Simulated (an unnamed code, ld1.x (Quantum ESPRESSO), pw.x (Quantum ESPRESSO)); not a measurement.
**From atom to crystal: RRKJ potential for P**

* Element: phosphorus (P)
* Generator: ld1.x (Quantum ESPRESSO) 7.5
* Type: norm-conserving RRKJ (Kleinman–Bylander form)
* Functional: PBE
* Relativity: scalar-relativistic
* Frozen core: [Ne]
* Valence charge: 5
* Reference configuration: 3s2 3p3
* Partial waves: 3s (bound): rc 1.35 bohr; 3p (bound): rc 1.20 bohr
* Local potential: all-electron potential smoothed inside 1.10 bohr (lloc = -2)
* Core correction: none
* rho0: 0.02

Crystal test: fcc P in pw.x 7.5, no spin, 14³ k-points, Fermi–Dirac smearing 0.01 Ry, cutoffs 110/440 Ry. The lattice is a test structure that the element need not adopt, and mesh and smearing are coarse.

pw.x input:

```
&control
  calculation='scf', prefix='x', pseudo_dir='./', outdir='./tmp', tstress=.true., disk_io='none'
/
&system
  ibrav=0, nat=1, ntyp=1, ecutwfc=110, ecutrho=440, nbnd=9,
  occupations='smearing', smearing='fd', degauss=0.01
/
&electrons
  conv_thr=1e-09, mixing_beta=0.4, electron_maxstep=70
/
ATOMIC_SPECIES
P 1.0 P.UPF
CELL_PARAMETERS angstrom
  0.00000000 1.94724573 1.94724573
  1.94724573 0.00000000 1.94724573
  1.94724573 1.94724573 0.00000000
ATOMIC_POSITIONS crystal
P 0.0000 0.0000 0.0000
K_POINTS automatic
14 14 14 0 0 0
```

```bash
pw.x < P.scf.in > P.scf.out
```

Question: How does the run end?

Answer: It converges; the pressure is 0.95 GPa against -1.13 GPa from all-electron LAPW. This is a poor potential for the solid. The log shows:

```
     number of electrons       =         5.00
     number of Kohn-Sham states=            9
     kinetic-energy cutoff     =     110.0000  Ry
     charge density cutoff     =     440.0000  Ry
     scf convergence threshold =      1.0E-09
     Exchange-correlation= PBE
     number of k points=   104  Fermi-Dirac smearing, width (Ry)=  0.0100
     iteration #  1     ecut=   110.00 Ry     beta= 0.40
     total energy              =     -13.13446870 Ry
     estimated scf accuracy    <       0.00192317 Ry
     iteration #  2     ecut=   110.00 Ry     beta= 0.40
     total energy              =     -13.13434181 Ry
     estimated scf accuracy    <       0.00052530 Ry
     iteration #  3     ecut=   110.00 Ry     beta= 0.40
     total energy              =     -13.13437823 Ry
     estimated scf accuracy    <       0.00000357 Ry
     iteration #  4     ecut=   110.00 Ry     beta= 0.40
     total energy              =     -13.13437955 Ry
     estimated scf accuracy    <       0.00000002 Ry
     iteration #  5     ecut=   110.00 Ry     beta= 0.40
     total energy              =     -13.13437958 Ry
     estimated scf accuracy    <       0.00000001 Ry
     iteration #  6     ecut=   110.00 Ry     beta= 0.40
     total energy              =     -13.13437959 Ry
     estimated scf accuracy    <       0.00000001 Ry
     iteration #  7     ecut=   110.00 Ry     beta= 0.40
     the Fermi energy is    10.9465 ev
!    total energy              =     -13.13437959 Ry
     estimated scf accuracy    <          1.3E-10 Ry
     smearing contrib. (-TS)   =      -0.00287846 Ry
     The total energy is F=E-TS. E is the sum of the following terms:
     one-electron contribution =       5.55215015 Ry
     hartree contribution      =       0.22907933 Ry
     xc contribution           =      -3.33813922 Ry
     ewald contribution        =     -15.57459138 Ry
     convergence has been achieved in   7 iterations
          total   stress  (Ry/bohr**3)                   (kbar)     P=        9.54
     Message from routine punch:
     Nothing written, as per user request (disk_io='none')
```

One of the runs behind this needed 1.2 s (wall time) on one thread of Arm Neoverse N1. The host was shared with other jobs, which can slow a run.
